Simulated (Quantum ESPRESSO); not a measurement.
ZnHgO2:

```
Zn Hg O
1.0
     3.34847    0.00000    0.00000
     0.00000    3.34847    0.00000
     0.00000    0.00000    4.60199
Zn Hg O
1 1 2
Direct
  0.00000 0.00000 0.00000
  0.50000 0.50000 0.50000
  0.00000 0.00000 0.50000
  0.50000 0.50000 0.00000
```

The cell was built by a generator and needn't be a form met in nature.

- Program: Quantum ESPRESSO 7.5
- Task: phonons
- Functional: PBE
- Potentials or basis: unnamed-code NC SR PBE
- Cutoff: 1238 eV
- Density cutoff: 4952 eV
- k mesh: 4 × 4 × 4, shifted
- Occupations: fermi-dirac, width 0.05 eV
- Spin: no spin polarisation
- Mixing beta: 0.5
- Most SCF iterations: 120
- SCF threshold: 8e-10 Ry

Where do the zone-centre optical modes lie?

Eu at 201i cm⁻¹ (IR); A2u at 164i cm⁻¹ (IR); Eu at 86 cm⁻¹ (IR); A2u at 141 cm⁻¹ (IR); Eu at 337 cm⁻¹ (IR); A2u at 444 cm⁻¹ (IR). Imaginary frequencies mark an instability of this cell.

Optical modes at Γ, degenerate ones joined:
| cm⁻¹ | components | symmetry | active in |
| --- | --- | --- | --- |
| 201i | 2 | Eu | IR |
| 164i | 1 | A2u | IR |
| 86 | 2 | Eu | IR |
| 141 | 1 | A2u | IR |
| 337 | 2 | Eu | IR |
| 444 | 1 | A2u | IR |

Caveat: the k mesh is coarse (spacing up to 0.47 Å⁻¹), so the values aren't converged; the mesh is thin for the phonons of a metal; some modes are imaginary.

Time and hardware: the PBE phonon run behind this took 7.6 min (wall time) on one thread of Intel Xeon 6975P-C (Granite Rapids). The host was shared with other jobs.
